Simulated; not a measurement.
## Calculated ¹⁷O NMR of the central transition for LaSc₃B₄O₁₂

Cell: an entry of the Crystallography Open Database (COD), ions relaxed with PBE at fixed cell.

```cif
data_LaSc3B4O12
_symmetry_space_group_name_H-M 'R32:H'
_symmetry_Int_Tables_number 155
_cell_length_a 9.8190
_cell_length_b 9.8190
_cell_length_c 7.9870
_cell_angle_alpha 90.000
_cell_angle_beta 90.000
_cell_angle_gamma 120.000
loop_
_atom_site_label
_atom_site_type_symbol
_atom_site_symmetry_multiplicity
_atom_site_Wyckoff_symbol
_atom_site_fract_x
_atom_site_fract_y
_atom_site_fract_z
La La 3 a 0.0000 0.0000 0.0000
Sc Sc 9 d 0.1596 0.3333 0.3333
B5 B 9 e 0.0000 0.5153 0.5000
B8 B 3 b 0.0000 0.0000 0.5000
O9 O 9 e 0.0000 0.3739 0.5000
O12 O 9 e 0.1416 0.1416 0.5000
O15 O 18 f 0.1378 0.6574 0.4866
```

One atom of each set is listed; the run and its k-mesh use a cell of 20 atoms with edges of 6.26, 6.26, 6.26 Å.

All values are calculated (DFT, r2SCAN, plane waves and PAW, scalar-relativistic, 500 eV cutoff, Γ-centred 4×4×4 k-points, Fermi–Dirac smearing 0.02 eV), not measured.

¹⁷O has I = 5/2 and Q = -25.58 mb (Pyykkö 2018); at 9.4 T its Larmor frequency is ν₀ = 54.3 MHz. Only the quadrupole interaction is simulated: positions count from each site's isotropic chemical shift, and J coupling is left out, as are shift anisotropy and dipolar coupling, which fast spinning averages.

Q: Give C_Q, η, the quadrupolar product P_Q = |C_Q|(1 + η²/3)^½, the second-order isotropic shift and the breadth of the pattern (fast magic-angle spinning) for each O site.

A: 

```csv
site,first shell,C_Q (MHz),η,P_Q (MHz),δ_QIS (ppm),breadth (kHz)
O9,"1 B at 1.39 Å, 2 Sc at 2.24 Å",-3.70,0.73,4.01,-32.8,4.07
O12,"1 B at 1.39 Å, 2 Sc at 2.24 Å",3.45,0.88,3.87,-30.5,3.71
O15,"1 B at 1.38 Å, 1 Sc at 2.05 Å, angle 126°; also 1 La at 2.36 Å",-3.87,0.87,4.33,-38.2,4.65
```

δ_QIS = −(ν_Q²/30ν₀²)[I(I+1) − 3/4](1 + η²/3) × 10⁶ ppm with ν_Q = 3|C_Q|/[2I(2I−1)]; it falls as 1/B₀² in ppm, and the breadth as 1/B₀ in kHz.

At O9 V_zz points along its shortest bond, to B (within 1°).

At this cell the principal stresses reach 8 GPa in size with r2SCAN, which can matter for small gradients. The largest force is 0.3 eV/Å, so the atoms aren't at the calculated equilibrium and relaxing them would move these values.

Timing: the run behind this (20 atoms in its input) took 91 s on one thread of Arm Neoverse V1. Command: `dft run input.yaml --threads 1 --pin off --max-ram 3072MiB --backend cpu --events-out ev --progress --plain --runs-dir out`. The host was shared, and the program was a development build.
